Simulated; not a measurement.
These are results of DFT PBE, scalar-relativistic, plane waves, PAW, not measurements. Settings: cutoff 420 eV, Γ-centred meshes spaced at most about 0.3 Å⁻¹, and about 0.25 Å⁻¹ or finer for metals (2π included), Gaussian smearing. Spin is collinear in cells that carry moments; the others ran without spin or lost their moments.

Temperature and zero-point effects are left out.

Two relaxed structures of TiGePd3:

A. (no moments)

Space group Pm-3m (No. 221). a = 4.678 Å, b = 4.678 Å, c = 4.678 Å, α = 90.00°, β = 90.00°, γ = 90.00°
```csv
atom,site,symmetry,x,y,z
Ti,1b,m-3m,0.5000,0.5000,0.5000
Ge,1a,m-3m,0.0000,0.0000,0.0000
Pd,3c,4/mm.m,0.0000,0.5000,0.5000
```

B. (parallel moments up to 1.5 μB)

Space group Pm-3m (No. 221). a = 4.605 Å, b = 4.605 Å, c = 4.605 Å, α = 90.00°, β = 90.00°, γ = 90.00°
```csv
atom,site,symmetry,x,y,z
Ti,1a,m-3m,0.0000,0.0000,0.0000
Ge,1b,m-3m,0.5000,0.5000,0.5000
Pd,3c,4/mm.m,0.0000,0.5000,0.5000
```

Question: Which placement of the atoms is lower in energy, and by how much?

Answer: B is lower, by 292 meV/atom. The two share one framework of sites and differ in which element sits where. A has the antiperovskite type, space group Pm-3m (No. 221), 20.5 Å³/atom and no gap on its mesh; B has the antiperovskite type, space group Pm-3m (No. 221), 19.5 Å³/atom and no gap. Counting Pd or Ti atoms around Ge (for each partner element, those within 1.25 times its shortest distance or 1.15 times the sum of covalent radii, where it is the nearest in units of that sum or under 1.3; the shortest distance is added where it exceeds 1.18 times the sum of covalent radii), A has Ge 12 from 3.3 Å and B has Ge 6. Their magnetic states differ too, which can make part of the margin. The denser one is the lower, and pressure would at first widen the difference. Even the lower one lies +0.20 eV/atom against the reference forms of the elements (uncorrected), so neither is stable at this level. In A, Ti is surrounded by 6 Pd at 2.34 Å; Ge is surrounded by 12 Pd at 3.31 Å; Pd is surrounded by 2 Ti at 2.34 Å, 4 Ge at 3.31 Å and 8 Pd at 3.31 Å. In B, Ti has 12 Pd at 3.26 Å; Ge has 6 Pd at 2.30 Å; Pd has 2 Ge at 2.30 Å, 4 Ti at 3.26 Å and 8 Pd at 3.26 Å. Both come from invented guesses.

The magnetic state reached may not be the lowest.
